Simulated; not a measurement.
input.yaml

```yaml
crystal:
  lattice:
    - [-2.5040285981, 2.149329596, 1.322924228]
    - [2.149329596, -2.5040285981, 1.322924228]
    - [2.8663491024, 2.8663491024, -1.9725561]
  atoms:
    - { symbol: Ir, position: [0.9772084782, 0.0227915218, 0.0] }
    - { symbol: Ir, position: [0.7727915218, 0.2272084782, 0.5] }
hamiltonian:
  xc: rpbe
  pseudopotentials:
    kind: paw
    paw:
      Ir: "pseudopotentials/Ir.paw"
basis:
  ecutwfc: 420
  fft_grid_basis: typed
kpoints:
  mp_grid: { grid: [25, 25, 14], shift: [0, 0, 0] }
magnetization:
  spin_polarized: false
scf:
  occupations: { method: fermi_dirac, width: 0.1 }
```

Output

```
Warning: 4 symmetry operations that the atoms keep within the bar at which the run's group was sought (crystal.symmetry.tolerance 1.0e-5, or twice it) were not taken beside the 4 unitary ones that the detection took (of a slab, those that keep its plane). If the more symmetric cell is meant, write the vectors of crystal.lattice to more decimals, or, with the positions in fractional coordinates, give it by lengths and angles (which lays the cell in the standard orientation, to which the deck's other Cartesian keys then refer), with the lengths that are meant to be equal typed equal, the angles likewise, and each angle that the symmetry fixes typed at its exact value (of a frozen-density pass: in the run whose state it reads). The detection then takes those 4 too, where the atoms keep them as a group. The lattice (crystal.lattice as typed, or as saved on a frozen-density pass laid at its state's geometry) misses each of them by more than the tolerance, the farthest off changing a squared length by the fraction 6.8e-5. The run does not impose them: its cell is that one, or, where this deck is also told that its lattice was moved onto its group, that cell laid onto the operations that were taken. If the cell is strained on purpose, what lies past the tolerance is rightly left out.
Engine: dft, x86_64-unknown-linux-gnu
Pseudopotentials: kind: paw
Pseudopotential: Ir, paw, valence charge 17, recommended cutoff 420 eV (normal) 
Functional definition: RPBE
  parameter kappa = 0.804
  parameter beta = 0.06672455060314922
  exchange = rpbe_x(kappa = kappa, mu = beta*pi^2/3)
  correlation = pbe_c(beta = beta)
Crystal: 2 atoms, lattice volume = 32.035 Å³
Basis set: ecut = 420 eV, 631 PW (Γ)
Bands: 21, of which v1, the nominal top of the filled ones, is band 17 counted from 1 (16 counted from 0)
Symmetry: 4 space group operations
Space group: C2/c (ITA 15), of the structure as read, at distance tolerance 3.2e-5 Å
k-points: 2288 of 8750
Non-local potential: Ir, projectors of the file, l = 0: 3, l = 1: 2, l = 2: 2, l = 3: 1
PAW form: soft (Blöchl's): semilocal exchange-correlation on the pseudo side does not see the compensation charge
PAW frozen core: Ir, regenerated for the run's functional, and the local potential with it (the file was generated under x = pbe(κ = 0.804, μ = 0.2195149727645171), c = pbe(β = 0.06672455060314922))
PAW one-centre angular grid: Ir, 590 points (default); XC on 64 Gauss nodes
Initial density: superposition of atomic densities (neutral atoms: chi_scale 0, normalization atom), corrected by the library's trained network
Initial wavefunctions: pseudopotential atomic-orbital guess
Functional: x = rpbe, c = pbe(β = 0.06672455060314922)
SCF iter   1: F=—  HF=-23896.687217 eV  |F-HF|=—  |Δ(HF+E_count)|=         —  Δρ=1.05e-2  dr2=1.02e-2  ethr=1.77e-3  ⟨swp⟩=4.4  Hψ=182077  notcnv=0
SCF iter   2: F=—  HF=-23896.690595 eV  |F-HF|=—  |Δ(HF+E_count)|=   3.38e-3  Δρ=6.12e-3  dr2=3.67e-3  ethr=3.01e-5  ⟨swp⟩=2.2  Hψ=83694  notcnv=0
SCF iter   3: F=—  HF=-23896.692009 eV  |F-HF|=—  |Δ(HF+E_count)|=   1.41e-3  Δρ=4.78e-4  dr2=3.45e-5  ethr=1.08e-5  ⟨swp⟩=2.4  Hψ=63883  notcnv=0
SCF iter   4: F=—  HF=-23896.692012 eV  |F-HF|=—  |Δ(HF+E_count)|=   3.46e-6  Δρ=8.54e-5  dr2=1.13e-6  ethr=1.02e-7  ⟨swp⟩=2.1  Hψ=72156  notcnv=0
iter 5 did not close the SCF: its close was put off for the readings that it lacked (scf_convergence_deferred on its scf_iter line)
SCF iter   5: F=-23896.692013 eV  HF=-23896.692013 eV  |F-HF|=5.51e-8  |Δ(HF+E_count)|=   4.81e-7  Δρ=2.15e-5  dr2=7.05e-8  ethr=3.31e-9  ⟨swp⟩=2.3  Hψ=70652  notcnv=0
SCF iter   6: F=-23896.692013 eV  HF=-23896.692013 eV  |F-HF|=1.57e-9  |Δ(HF+E_count)|=   5.99e-8  Δρ=3.92e-6  dr2=3.54e-9  ethr=2.07e-10  ⟨swp⟩=1.0  Hψ=122401  notcnv=0
SCF 1 converged in 6 iterations: F = -23896.692013 eV  dr2 = 3.54e-9
SCF converged after 6 iterations
Free energy (F): -23896.692013 eV
Harris-Foulkes:  -23896.692013 eV  (|F-HF|=1.57e-9)
Internal energy: -23896.621524 eV  (E = F + TS)
E sigma→0 (E₀):  -23896.656768 eV
Entropy (-TS):   -0.070489 eV (-35.245 meV/atom)
Fermi energy:    21.857701 eV
--- Per-component energies (eV) ---
  E_band       = -275.029854
  E_kinetic    = 1243.037439
  E_local      = -2528.101492  (includes V_loc(G=0)·N_el)
  E_nonlocal   = 145.030867
  E_hartree    = 962.454499
  E_xc         = -534.634686
  E_vxc        = -597.550152  (∫ρ·V_xc dr)
  E_paw        = -18473.511507  (= ΣΔE_a)
  E_vpaw       = -462.354518  (= ΣTr[D̂ρ^β])
  E_aug_tail   = 0.000133  (compensation charges beyond the density's cutoff)
  E_ewald      = -4710.833733
  E_core_change = -0.063044  (= ΣΔE_core)
  E_smearing   = -0.070489  (= −TS)
  E_closure    = 0.000000  (closes the sum)
  Σ components = -23896.692013   (vs F -23896.692013, Δ=0.00e0)
```

Command:

```sh
dft run input.yaml --threads 2 --pin off --max-ram 5120MiB --backend cpu --events-out ev --progress --plain --runs-dir out
```

On 2 threads of Intel(R) Xeon(R) 6975P-C (Granite Rapids) (shared host) this took about 20 s of wall time and 39 s of CPU time.
